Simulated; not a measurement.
The elements of this relaxed trial crystal are hidden behind letters.

```
lattice vectors (Å)
   1.5805    0.9125   10.2378
  -1.5805    0.9125   10.2378
   0.0000   -1.8250   10.2378
fractional positions
X 0.0000 0.0000 0.0000
Z 0.7516 0.7516 0.7516
Z 0.5000 0.5000 0.5000
Z 0.2484 0.2484 0.2484
Q 0.3785 0.3785 0.3785
Q 0.1263 0.1263 0.1263
Q 0.6215 0.6215 0.6215
Q 0.8737 0.8737 0.8737
```

These are results of DFT PBE, scalar-relativistic, plane waves, PAW, not measurements. Settings of the last relaxation (8-atom cell): 420 eV, 12×12×12 k points, Gaussian smearing of 0.10 eV, no spin polarisation.

| Item | Value |
| --- | --- |
| Space group | R-3m (No. 166) |
| Conventional cell | a = 3.161 Å, c = 30.713 Å |
| Volume per atom | 11.07 Å³ |
| Density | 12.94 g/cm³ |
| Formation energy | −1.07 eV/atom |
| Gap on the 12×12×12 mesh of the 8-atom cell | 0 eV (a metal) |

Energies are uncorrected and count from the elements' standard states at the same level.

**Question.** X is a d-block element of period 5, Z is a d-block element of period 6 and Q is a p-block element of period 2. Which elements are they?

**Answer.** X = Zr, Z = Ta, Q = N, so the formula is ZrTa3N4. Density times volume gives a mean mass of 12.94 × 11.07/1.6605 = 86.3 u per atom, and this set has 86.3 u. Zr is surrounded by 6 N at 2.29 Å, 6 Zr at 3.16 Å and 6 Ta at 3.18 Å; around Ta on a site of symmetry 3m lie 6 N at 2.19–2.22 Å, 9 Ta at 3.10–3.16 Å and 3 Zr at 3.18 Å; N on its first site has 3 Ta at 2.19 Å and 3 Zr at 2.29 Å; 2 more sites not described. Other sets within the hints have nearly the same mass, so mass alone doesn't settle it; this one was computed.

Spin–orbit coupling, which can matter for Ta, is left out. Symmetry constrained the relaxation, so the result can be a saddle point. Another cell of the same search, in P-6m2, lies 102 meV/atom lower, so this cell isn't the stable form at this level.

Wall time of the runs with 8 atoms in the input, where recorded: PBE single point (2 runs), 27 s each; PBE cell relaxation (3 runs), 18 s to 5 min each. They ran on one thread of Intel Xeon Platinum 8259CL (Skylake/Cascade Lake). Launch command: `dft run input.yaml --threads 1 --pin off --max-ram 2560MiB --backend cpu --events-out ev --progress --plain --runs-dir out`. The times give a sense of scale, and aren't a controlled comparison. The hosts were shared with other jobs. The program was a development build.
